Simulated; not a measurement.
A run on InGaN2 as one 4-atom ordering (P3m1) on the wurtzite lattice left the output below. It starts from the PBE minimum.

Structure:
```
Ga In N
1.0
     3.39569    0.00000    0.00000
    -1.69785    2.94075    0.00000
     0.00000    0.00000    5.56072
Ga In N
1 1 2
Direct
  0.33333 0.66667 0.00236
  0.66667 0.33333 0.50013
  0.33333 0.66667 0.35235
  0.66667 0.33333 0.89516
```

Output, abridged:
```
Pseudopotential: Ga, paw, valence charge 13, recommended cutoff 500 eV
Pseudopotential: In, paw, valence charge 13, recommended cutoff 500 eV
Pseudopotential: N, paw, valence charge 5, recommended cutoff 500 eV
Crystal: 4 atoms, lattice volume = 55.529 Å³
Basis set: ecut = 500 eV, 1389 PW (Γ)
Bands: 22, of which v1, the nominal top of the filled ones, is band 18 counted from 1 (17 counted from 0)
Symmetry: 6 space group operations
Space group: P3m1 (ITA 156)
k-points: 69 of 576 (time reversal used)
preconditioner: auto → Resta (q_TF=auto, 2.538 Å⁻¹)  ε∞=4.4  [insulator: Δε(μ)=0.533 eV  σ=0.020 eV  ℏωp=29.9 eV]
SCF 1 converged in 7 iterations: F = -10172.855591 eV  dr2 = 6.61e-8
relax step 1: F+E_penalty+E_count = -10172.85559137 eV  max|allowed force component| = 1.096e-1 eV/Å  Δτ_max = 0.0000 Å  P = -4.797 GPa  Ω = 55.529 Å³
SCF 2 converged in 7 iterations: F = -10172.881283 eV  dr2 = 1.47e-7
relax step 2: F+E_penalty+E_count = -10172.88128292 eV  max|allowed force component| = 1.710e-1 eV/Å  Δτ_max = 0.0051 Å  P = -0.566 GPa  Ω = 54.015 Å³
SCF 3 converged in 6 iterations: F = -10172.882925 eV  dr2 = 5.42e-8
relax step 3: F+E_penalty+E_count = -10172.88292491 eV  max|allowed force component| = 2.411e-2 eV/Å  Δτ_max = 0.0079 Å  P = +0.020 GPa  Ω = 53.793 Å³
SCF 4 converged in 5 iterations: F = -10172.882940 eV  dr2 = 6.17e-9
relax step 4: F+E_penalty+E_count = -10172.88293957 eV  max|allowed force component| = 8.285e-3 eV/Å  Δτ_max = 0.0009 Å  P = +0.001 GPa  Ω = 53.800 Å³
SCF 5 converged in 4 iterations: F = -10172.882942 eV  dr2 = 2.67e-9
relax step 5: F+E_penalty+E_count = -10172.88294231 eV  max|allowed force component| = 2.616e-3 eV/Å  Δτ_max = 0.0002 Å  P = -0.003 GPa  Ω = 53.801 Å³
SCF 6 converged in 6 iterations: F = -10172.882293 eV  dr2 = 1.93e-11
relax step 6: F+E_penalty+E_count = -10172.88229294 eV  max|allowed force component| = 2.660e-3 eV/Å  Δτ_max = 0.0000 Å  P = -0.009 GPa  Ω = 53.801 Å³  (SCF on a basis re-selected at this cell)
Free energy (F): -10172.882293 eV
Fermi energy:    9.833915 eV
--- Forces (eV/Å), atoms counted from 1 ---
  atom   1  Ga      0.00000      0.00000      0.00051
  atom   2  In      0.00000      0.00000      0.00220
  atom   3  N       0.00000      0.00000    -0.00006
  atom   4  N       0.00000      0.00000    -0.00267
--- Stress (GPa, compression-positive) ---
       -0.005883       0.000000       0.000000
        0.000000      -0.005883       0.000000
        0.000000       0.000000      -0.014937
  P = ⅓ Tr σ = -0.0089 GPa (-0.089 kbar)
--- Relaxed structure (5 steps of the walk, 5 accepted, 1 SCFs on fresh bases) ---
  F+E_penalty+E_count = -10172.88229294 eV   max|allowed force component| = 2.660e-3 eV/Å
  cell:  # Å, volume = 53.8012 Å³
    - [3.359386, 0.000000, 0.000000]
    - [-1.679693, 2.909314, 0.000000]
    - [0.000000, 0.000000, 5.504804]
  atoms:
    - { symbol: Ga, position: [0.333333, 0.666667, 0.002421] }
    - { symbol: In, position: [0.666667, 0.333333, 0.500270] }
    - { symbol: N, position: [0.333333, 0.666667, 0.351695] }
    - { symbol: N, position: [0.666667, 0.333333, 0.895614] }
```

Q: Reconstruct the input.

A:
```yaml
crystal:
  # lattice and atoms as above
kpoints:
  mp_grid: { grid: [12, 12, 4] }
hamiltonian:
  xc: r2scan
scf:
  occupations: { method: fermi_dirac, width: 0.02 }
relax:
  f_tol: 0.005
  cell: {}
```
The cutoff of 500 eV is the one that these potentials recommend for a meta-GGA. The relax steps with a changing cell volume need the relax block with cell. Close relatives of this functional can't be ruled out from these lines alone. Not every key shows in the log; this is the file that was used.

Command: `dft run input.yaml --threads 2 --pin off --max-ram 2211MiB --backend cpu --events-out ev --progress --plain --runs-dir out`. It took 63 s on 2 threads of Intel(R) Xeon(R) Platinum 8375C CPU @ 2.90GHz (Ice Lake) (shared host), load about 0.6 per core; peak host memory 0.6 GiB.

No spin polarisation. The prototype was imposed, so other structures may be more stable.
